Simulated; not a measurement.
# VN, settings compared

Run with:

```bash
dft run input.yaml --threads 1 --pin off --max-ram 2560MiB --backend cpu --events-out ev --progress --plain --runs-dir out
```

Input:

```yaml
crystal:
  lattice:
    - [2.10101805, 2.10101805, 0.0]
    - [-2.10101805, 2.10101805, 0.0]
    - [0.0, 0.0, 4.20203609]
  atoms:
    - { symbol: V, position: [0.0, 0.0, 0.0], spin: 1.1 }
    - { symbol: V, position: [0.5, 0.5, 0.5], spin: -1.1 }
    - { symbol: "N", position: [0.0, 0.0, 0.5] }
    - { symbol: "N", position: [0.5, 0.5, 0.0] }
kpoints:
  mp_grid: { grid: [6, 6, 4], shift: [0, 0, 0] }
magnetization:
  spin_polarized: true
scf:
  occupations: { method: fermi_dirac, width: 0.0329 }
hamiltonian:
  pseudopotentials: { kind: paw }
  xc: r2scan
basis:
  ecutwfc: 500
output:
  forces: true
  stress: true
  eigenvalues: true
relax:
  max_steps: 40
  cell: {}
```

Origin of the cell: a known structure type with other elements, at an estimated volume, so it need not be a known compound.

Output of this run (shortened):

```
SCF iter   1: F=—  HF=-6608.840547 eV  Δρ=4.58e-2  dr2=3.22e0  dr2_τ=1.43e-1  dr2_m=5.74e-2  M=0.000 μB ∫|m|=1.886 μB
SCF iter   2: F=—  HF=-6607.983696 eV  Δρ=2.53e-2  dr2=7.44e-1  dr2_τ=9.92e-3  dr2_m=3.79e-2  M=0.000 μB ∫|m|=1.998 μB  defer=16  κ⁻¹=1.0e0(r=1)
SCF iter   3: F=—  HF=-6607.880885 eV  Δρ=1.76e-2  dr2=1.21e-1  dr2_τ=5.70e-3  dr2_m=3.62e-2  M=0.000 μB ∫|m|=2.096 μB  defer=16  κ⁻¹=5.7e-2(r=2)
SCF iter   4: F=—  HF=-6608.175898 eV  Δρ=2.33e-2  dr2=1.53e-1  dr2_τ=5.84e-3  dr2_m=1.29e-1  M=0.000 μB ∫|m|=2.443 μB  defer=14
SCF iter   5: F=—  HF=-6608.465560 eV  Δρ=1.94e-2  dr2=4.42e-1  dr2_τ=1.09e-2  dr2_m=2.48e-2  M=0.000 μB ∫|m|=2.663 μB  defer=14
[… 10 lines left out …]
SCF iter  16: F=—  HF=-6608.529585 eV  Δρ=3.62e-5  dr2=2.99e-7  dr2_τ=9.60e-9  dr2_m=3.01e-7  M=0.000 μB ∫|m|=2.853 μB  defer=21  κ⁻¹=3.7e-7(r=8)
SCF iter  17: F=—  HF=-6608.529586 eV  Δρ=2.72e-5  dr2=2.01e-7  dr2_τ=8.31e-9  dr2_m=1.51e-7  M=0.000 μB ∫|m|=2.854 μB  defer=21  κ⁻¹=7.6e-6(r=8)
SCF iter  18: F=—  HF=-6608.529587 eV  Δρ=7.89e-6  dr2=1.03e-8  dr2_τ=6.31e-10  dr2_m=1.72e-8  M=0.000 μB ∫|m|=2.855 μB  defer=21  κ⁻¹=9.6e-7(r=8)
SCF iter  19: F=—  HF=-6608.529587 eV  Δρ=3.68e-6  dr2=4.53e-9  dr2_τ=2.57e-10  dr2_m=7.49e-10  M=0.000 μB ∫|m|=2.855 μB  defer=21  κ⁻¹=3.1e-6(r=8)
SCF iter  20: F=-6608.529587 eV  HF=-6608.529587 eV  Δρ=2.07e-6  dr2=2.17e-9  dr2_τ=6.40e-11  dr2_m=3.61e-10  M=0.000 μB ∫|m|=2.855 μB
relax step   1: F+E_penalty+E_count = -6608.529587 eV  Δ(F+E_penalty+E_count) = +0.000e0 eV  max|allowed force component| = 0.0 eV/Å  Δτ_max = 0.0000 Å  P = -10.278 GPa  Ω = 37.098 Å³  (20 SC […]
relax step   2: F+E_penalty+E_count = -6608.610534 eV  Δ(F+E_penalty+E_count) = -8.095e-2 eV  max|allowed force component| = 0.0 eV/Å  Δτ_max = 0.0000 Å  P = -4.168 GPa  Ω = 36.113 Å³  energy […]
relax step   3: F+E_penalty+E_count = -6608.625299 eV  Δ(F+E_penalty+E_count) = -1.476e-2 eV  max|allowed force component| = 0.0 eV/Å  Δτ_max = 0.0000 Å  P = +2.806 GPa  Ω = 35.383 Å³  energy […]
relax step   4: F+E_penalty+E_count = -6608.632334 eV  Δ(F+E_penalty+E_count) = -7.035e-3 eV  max|allowed force component| = 0.0 eV/Å  Δτ_max = 0.0000 Å  P = +0.151 GPa  Ω = 35.648 Å³  energy […]
relax step   5: F+E_penalty+E_count = -6608.632429 eV  Δ(F+E_penalty+E_count) = -9.502e-5 eV  max|allowed force component| = 0.0 eV/Å  Δτ_max = 0.0000 Å  P = -0.027 GPa  Ω = 35.661 Å³  energy […]
relax step   6: F+E_penalty+E_count = -6608.631399 eV  Δ(F+E_penalty+E_count) = +1.030e-3 eV  max|allowed force component| = 0.0 eV/Å  Δτ_max = 0.0000 Å  P = -0.031 GPa  Ω = 35.661 Å³  stress off target by 4.03e-2 GPa […]
SCF 6 converged in 11 iterations: F = -6608.631399 eV  dr2 = 1.93e-12
basis re-selected at this cell: Δ(F+E_penalty+E_count) = +1.030e-3 eV, ΔP = -0.004 GPa vs the last step (what re-selecting the basis moved, of the pressure what is left beyond the Pulay corre […]
SCF converged after 11 iterations
Stability not checked: this state was not tested for a lower state beside it, because the mixer in use, unlike msr1, does not test its closes by its own steps (another_mixer; see scf.mixing.algorithm and scf.lower_state_search)
Magnetization: 0.0000 μB (18.0000 up, 18.0000 down)
Absolute magnetization: 2.5842 μB (∫|ρ↑−ρ↓|, with the PAW one-centre terms)
Spin contamination: 1.0713 ħ² per cell (⟨S²⟩ above its minimum at these occupations)
Per-site moments (μB) at R_I (Å): [(1.004832, 0.846042), (-1.004832, 0.846042), (0.033858, 0.846042), (-0.033858, 0.846042)]
Free energy (F): -6608.631399 eV
Harris-Foulkes:  -6608.631399 eV  (|F-HF|=9.09e-13)
Internal energy: -6608.618427 eV  (E = F + TS)
E sigma→0 (E₀):  -6608.624913 eV
Entropy (-TS):   -0.012972 eV (-3.243 meV/atom)
Fermi energy:    17.809780 eV
--- Per-component energies (eV) ---
  E_band       = -250.625908
  E_kinetic    = 939.987974
  E_local      = -1948.342043  (includes V_loc(G=0)·N_el)
  E_nonlocal   = -0.983057
  E_hartree    = 857.015206
  E_xc         = -375.092396
  E_vxc        = -540.206154  (∫ρ·V_xc dr)
  E_paw        = -2501.240160  (= ΣΔE_a)
  E_vpaw       = -448.979046  (= ΣTr[D̂ρ^β])
  E_aug_tail   = 0.000379  (compensation charges beyond the density's cutoff)
  E_vtau       = 33.865586  (kinetic-family band-sum trace: ∫τ·v_τ [+ j·A + Jᵃ·Aᵃ] dr)
  E_ewald      = -3579.373639
  E_core_change = -0.590691  (= ΣΔE_core)
  E_smearing   = -0.012972  (= −TS)
  Σ components = -6608.631399   (vs F -6608.631399, Δ=0.00e0)
--- Forces (eV/Å), atoms counted from 1 ---
  atom   1  V      0.000000     0.000000     0.000000
  atom   2  V     -0.000000    -0.000000     0.000000
  atom   3  N      0.000000    -0.000000     0.000000
  atom   4  N     -0.000000    -0.000000     0.000000
  max |Σ_I F_I| component: 0.0 eV/Å
--- Stress (GPa, compression-positive) ---
       -0.040337       0.000000       0.000000
        0.000000      -0.040337       0.000000
        0.000000       0.000000      -0.013793
  P = ⅓ Tr σ = -0.0315 GPa (-0.315 kbar)
--- Relaxed structure (5 steps of the walk, 5 accepted, 1 SCFs on fresh bases) ---
  F+E_penalty+E_count = -6608.631399 eV   max|allowed force component| = 0.0 eV/Å   (the final SCF, on the basis selected at the relaxed cell)
  cell:  # Å, volume = 35.6612 Å³
    - [2.051011, 2.051011, 0.0]
    - [-2.051011, 2.051011, 0.0]
    - [0.0, 0.0, 4.238669]
  atoms:
    - { symbol: V, position: [0.0, 0.0, 0.0] }
    - { symbol: V, position: [0.5, 0.5, 0.5] }
    - { symbol: N, position: [0.0, 0.0, 0.500000] }
    - { symbol: N, position: [0.5, 0.5, 0.0] }
```

The same input was run again with these changes:

1. `hamiltonian.hubbard` default → { sites: [{ species: V, l: d, u_eff: 1.0 }], double_counting: amf }
2. `hamiltonian.pseudopotentials` { kind: paw } → { kind: nc, accuracy: standard }; `basis.xc_grid` default → 2
3. `scf.convergence.dr2_threshold` default → 1.0e-14; `scf.max_iter` default → 75

| run | end | SCF iterations | volume (Å³/atom) | max force component (eV/Å) | moment (μB) | ΔE(σ→0) (meV/atom) |
| --- | --- | --- | --- | --- | --- | --- |
| base | converged | 74 | 8.92 | 0.000 | 0.00 | 0 |
| 1 | converged | 72 | 9.06 | 0.000 | 0.00 | – |
| 2 | relaxation steps ran out | 356 | – | – | – | – |
| 3 | converged | 129 | 8.92 | 0.000 | 0.00 | 0.00 |

Energies are compared only where functional, datasets, charge and starting cell are the same.

Caveats of the base run: one start, so the magnetic state may not be the lowest; the k mesh is coarse if the cell is a metal; the relaxation held the start's symmetry, so the end may be a saddle point.

Run 1: the end state was compared with a single point and may differ.

The base run took 40 s of wall time on 1 CPU thread(s) of a shared host, from the program's own first density.
